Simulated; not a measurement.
Method: DFT PBE, scalar-relativistic, plane waves, PAW. All cells share a 420 eV cutoff and Γ-centred k meshes spaced at most about 0.3 Å⁻¹ (about 0.25 or finer for metals, 2π included). No spin polarisation.

All energies are static (0 K, no zero-point motion).

Question: Order these relaxed structures of B₂Pd₃Pt by energy, lowest first, with the energy over the lowest of them.
1.

```xyz
6
Lattice="0.0000 3.7772 3.8930 2.4726 0.0000 3.8930 2.4726 3.7772 0.0000" Properties=species:S:1:pos:R:3 pbc="T T T"
B     3.7089    5.6659    3.9306
B     1.2363    1.8886    0.0377
Pd    2.4726    3.7772    7.1992
Pd    2.4726    2.4308    1.9351
Pd    2.4726    5.1237    1.9351
Pt    2.4726    3.7772    4.4271
```

2.

```xyz
6
Lattice="3.8265 0.0000 0.0000 0.0000 3.8265 0.0000 0.0000 0.0000 5.3317" Properties=species:S:1:pos:R:3 pbc="T T T"
B     0.0000    1.9133    4.2414
B     1.9133    0.0000    1.0903
Pd    1.9133    1.9133    0.0000
Pd    0.0000    1.9133    2.2308
Pd    1.9133    0.0000    3.1009
Pt    0.0000    0.0000    0.0000
```

3.

```xyz
6
Lattice="4.7386 0.0000 0.0000 0.0000 3.1872 0.0000 -0.0874 0.0000 5.1778" Properties=species:S:1:pos:R:3 pbc="T T T"
B     0.0134    0.0000    0.0180
B     2.2919    1.5936    2.5679
Pd    1.0809    1.5936    4.3622
Pd    3.5690    1.5936    0.8057
Pd    3.4860    0.0000    3.4117
Pt    1.1867    0.0000    1.7789
```

Answer: 3 (0 meV/atom), 2 (133 meV/atom), 1 (211 meV/atom). Forms: cell 3 Pm; cell 2 P-4m2; cell 1 Fmm2. Counting B atoms around Pd and Pt (those within 1.25 times the shortest such distance or 1.15 times the sum of covalent radii, 1.27 where that leaves under three; a slash parts the counts of unlike sites): cell 3 has Pd 3, Pt 3; cell 2 has Pd 1/4, Pt 4; cell 1 has Pd 4, Pt 4. All come from invented guesses.

Spin–orbit coupling, which can matter for Pt, is left out. Cells relaxed within their symmetry can be saddle points. Some candidate types were left out of the draw beforehand, so a known form may be missing.
